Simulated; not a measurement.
Input

```yaml
crystal:
  lattice:
    - [0.0, 2.1233320327, 2.1233320327]
    - [2.1233320327, 0.0, 2.1233320327]
    - [2.1233320327, 2.1233320327, 0.0]
  atoms:
    - { symbol: Cd, position: [0.0, 0.0, 0.0] }
hamiltonian:
  xc: r2scan
  pseudopotentials:
    kind: paw
    paw:
      Cd: "pseudopotentials/Cd.paw"
basis:
  ecutwfc: 500
  fft_grid_basis: typed
kpoints:
  mp_grid: { grid: [14, 14, 14], shift: [0, 0, 0] }
magnetization:
  spin_polarized: false
scf:
  occupations: { method: fermi_dirac, width: 0.1 }
  lower_state_search: "off"
output:
  stress: true
```

Output

```
Engine: dft, x86_64-unknown-linux-gnu
Pseudopotentials: kind: paw
Pseudopotential: Cd, paw, valence charge 20, recommended cutoff 500 eV (meta_gga) 
Functional definition: r2SCAN
  parameter k0 = 0.174
  parameter k1 = 0.065
  parameter a1 = 4.9479
  exchange = r2scan_x(k0 = k0, k1 = k1, a1 = a1)
  correlation = r2scan_c
Crystal: 1 atoms, lattice volume = 19.146 Å³
Basis set: ecut = 500 eV, 531 PW (Γ), exchange–correlation on 96×96×96 points (64 copies of the dense FFT grid, shifted against one another)
Bands: 14, of which v1, the nominal top of the filled ones, is band 10 counted from 1 (9 counted from 0)
Symmetry: 48 space group operations
Space group: Fm-3m (ITA 225), of the structure as read, at distance tolerance 2.7e-5 Å
k-points: 104 of 2744
Non-local potential: Cd, projectors of the file, l = 0: 3, l = 1: 2, l = 2: 2, l = 3: 1
PAW form: soft (Blöchl's): semilocal exchange-correlation on the pseudo side does not see the compensation charge
PAW frozen core: Cd, regenerated for the run's functional (the file was generated under x = pbe(κ = 0.804, μ = 0.2195149727645171), c = pbe(β = 0.06672455060314922))
PAW one-centre angular grid: Cd, 590 points (default); XC on 160 Gauss nodes
Initial density: superposition of atomic densities (neutral atoms: chi_scale 0, normalization atom), corrected by the library's trained network
Initial wavefunctions: pseudopotential atomic-orbital guess
Functional: x = r2scan, c = r2scan; τ floored in thin density (d = 2e-4 eV/Å³)
SCF iter   1: F=-8268.097645 eV  HF=-8268.095115 eV  |F-HF|=2.53e-3  |Δ(HF+E_count)|=         —  Δρ=6.67e-3  dr2=4.79e-3  dr2_τ=6.37e-3  ethr=1.77e-3  ⟨swp⟩=4.9  Hψ=7759  notcnv=0
SCF iter   2: F=-8268.098755 eV  HF=-8268.099308 eV  |F-HF|=5.53e-4  |Δ(HF+E_count)|=   4.19e-3  Δρ=4.00e-3  dr2=1.77e-3  dr2_τ=2.37e-4  ethr=2.39e-5  ⟨swp⟩=2.0  Hψ=3214  notcnv=0
SCF iter   3: F=-8268.099168 eV  HF=-8268.099147 eV  |F-HF|=2.16e-5  |Δ(HF+E_count)|=   1.61e-4  Δρ=4.04e-4  dr2=1.45e-5  dr2_τ=2.81e-6  ethr=8.86e-6  ⟨swp⟩=2.1  Hψ=2453  notcnv=0
SCF iter   4: F=-8268.099173 eV  HF=-8268.099174 eV  |F-HF|=7.53e-7  |Δ(HF+E_count)|=   2.69e-5  Δρ=1.04e-4  dr2=1.85e-6  dr2_τ=4.27e-8  ethr=7.26e-8  ⟨swp⟩=2.0  Hψ=2509  notcnv=0
SCF iter   5: F=-8268.099174 eV  HF=-8268.099174 eV  |F-HF|=9.52e-9  |Δ(HF+E_count)|=   2.59e-7  Δρ=4.96e-5  dr2=2.96e-7  dr2_τ=1.77e-8  ethr=9.24e-9  ⟨swp⟩=2.8  Hψ=2484  notcnv=0
SCF iter   6: F=-8268.099174 eV  HF=-8268.099174 eV  |F-HF|=2.43e-8  |Δ(HF+E_count)|=   1.42e-7  Δρ=2.08e-5  dr2=5.72e-8  dr2_τ=2.19e-9  ethr=5.00e-10  ⟨swp⟩=4.0  Hψ=4559  notcnv=0
SCF 1 converged in 6 iterations: F = -8268.099174 eV  dr2 = 5.72e-8
SCF converged after 6 iterations
Free energy (F): -8268.099174 eV
Harris-Foulkes:  -8268.099174 eV  (|F-HF|=2.43e-8)
Internal energy: -8268.090425 eV  (E = F + TS)
E sigma→0 (E₀):  -8268.094800 eV
Entropy (-TS):   -0.008748 eV (-8.748 meV/atom)
Fermi energy:    17.069473 eV
--- Per-component energies (eV) ---
  E_band       = -375.526996
  E_kinetic    = 506.800014
  E_local      = -2721.242768  (includes V_loc(G=0)·N_el)
  E_nonlocal   = 32.588768
  E_hartree    = 1297.414424
  E_xc         = -169.800164
  E_vxc        = -248.363866  (∫ρ·V_xc dr)
  E_paw        = -4104.003569  (= ΣΔE_a)
  E_vpaw       = -557.800250  (= ΣTr[D̂ρ^β])
  E_aug_tail   = 0.000006  (compensation charges beyond the density's cutoff)
  E_vtau       = 17.646816  (kinetic-family band-sum trace: ∫τ·v_τ [+ j·A + Jᵃ·Aᵃ] dr)
  E_ewald      = -3109.282365
  E_core_change = -0.564771  (= ΣΔE_core)
  E_smearing   = -0.008748  (= −TS)
  E_closure    = 0.000000  (closes the sum)
  Σ components = -8268.099174   (vs F -8268.099174, Δ=0.00e0)
--- Stress (GPa, compression-positive) ---
        9.697279       0.000000      -0.000000
       -0.000000       9.697279      -0.000000
        0.000000      -0.000000       9.697279
  P = ⅓ Tr σ = 9.6973 GPa (96.973 kbar)
```

Command:

```sh
dft run input.yaml --threads 1 --pin off --max-ram 3584MiB --backend cpu --events-out ev --progress --plain --runs-dir out
```

On 1 thread of Intel(R) Xeon(R) Platinum 8259CL CPU @ 2.50GHz (Skylake/Cascade Lake) (shared host) this took about 6.3 s of wall time and 6.2 s of CPU time.
